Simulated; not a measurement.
The cell is a 15-atom cell of Y5ScO9 built on the B-type structure (relaxed group Cm); cell and atoms were relaxed with r2SCAN. It is monoclinic, Cm (No. 8); a = 13.843 Å, b = 3.446 Å, c = 8.535 Å, β = 101.1° in the conventional setting, 13.32 Å³ an atom. Around Y lie 7 O at 2.23–2.47 Å; around Y lie 7 O at 2.20–2.57 Å; around Y lie 6 O at 2.18–2.44 Å; around Y lie 7 O at 2.22–2.62 Å; around Sc lie 6 O at 2.03–2.45 Å; around O lie 1 Sc at 2.07 Å and 4 Y at 2.41–2.45 Å; around O lie 1 Sc at 2.03 Å and 3 Y at 2.26–2.28 Å (further sites aren't listed).

```yaml
crystal:
  lattice:
    - [6.92120, -1.72290, -0.05903]
    - [6.92120, 1.72290, -0.05903]
    - [-1.57901, 0.00000, 8.38809]
  atoms:
    - { symbol: Y, position: [0.36715, 0.36715, 0.51479] }
    - { symbol: Y, position: [0.63714, 0.63714, 0.48935] }
    - { symbol: Y, position: [0.96467, 0.96467, 0.18651] }
    - { symbol: Y, position: [0.30948, 0.30948, 0.86277] }
    - { symbol: Y, position: [0.68379, 0.68379, 0.12972] }
    - { symbol: Sc, position: [0.02935, 0.02935, 0.81377] }
    - { symbol: O, position: [0.87956, 0.87956, 0.72234] }
    - { symbol: O, position: [0.16533, 0.16533, 0.95548] }
    - { symbol: O, position: [0.21450, 0.21450, 0.61726] }
    - { symbol: O, position: [0.53600, 0.53600, 0.67633] }
    - { symbol: O, position: [0.47450, 0.47450, 0.34993] }
    - { symbol: O, position: [0.49602, 0.49602, 0.00027] }
    - { symbol: O, position: [0.82043, 0.82043, 0.02922] }
    - { symbol: O, position: [0.79518, 0.79518, 0.37341] }
    - { symbol: O, position: [0.12688, 0.12688, 0.27884] }
```

The questions ask for values computed with an electronic-structure code on this geometry. The calculation is non-magnetic, and the structure need not be a phase that has been made.

Given (8×8×4 mesh): With PBE the valence top lies at Γ and the conduction bottom at Y₂, 3.91 eV higher; the smallest vertical gap, at Γ, is 4.09 eV.

**Question.** What does PBE+SOC give for the gap (8×8×4 mesh)?

**Answer.** The PBE+SOC gap is indirect, 3.90 eV (Γ to Y₂), below the direct gap of 4.09 eV at Γ. The gap differs by -0.01 eV from PBE's.

**Question.** What does HSE06 give for the gap (4×4×2 mesh)?

**Answer.** The HSE06 gap is indirect, 5.50 eV (Γ to Y₂), below the direct gap of 5.72 eV at Γ. The gap differs by +1.59 eV from PBE's.

**Question.** Order these levels by the gap that they give, smallest first.
A. HSE06
B. PBE
C. PBE0
D. r2SCAN

**Answer.** B (3.91 eV), D (4.42 eV), A (5.50 eV), C (6.25 eV).

**Question.** What are ε∞ and the Born charges with r2SCAN?

**Answer.** The clamped-ion dielectric constant comes out as a tensor with principal values 3.98, 4.14, 4.19. Born charges, averaged over directions: Y +3.69 to +3.77, Sc +3.76, O -2.52 to -2.44 e. The program notes that the ground state's band table doesn't vouch for all the bands that the response reads.

**Question.** What do these levels agree on?

**Answer.** r2SCAN covers 32 % of the step from PBE to HSE06. Spin-orbit coupling moves the least or the direct gap by up to 0.01 eV, so it can be left out where a tenth of an eV counts. Among these functionals the gap stays indirect.

Only the levels marked +SOC include spin-orbit coupling.

The meshes of the hybrids are coarse, so their gaps aren't converged to the digits shown.

Timing: 8 timed runs behind this (inputs of 15 atoms) needed 21 s to 3.6 min of wall time each (median 98 s), on one NVIDIA H100 GPU, with 2 threads of AMD EPYC 7R13 (Zen 3). For example: r2SCAN single point, 21 s; PBE band structure, 25 s; HSE06 single point, 94 s; PBE0 single point, 1.7 min; PBE relaxation, 2 min; r2SCAN relaxation, 2.2 min. This isn't a like-for-like benchmark. The hosts were shared, so the times are rough. The program was a development build.
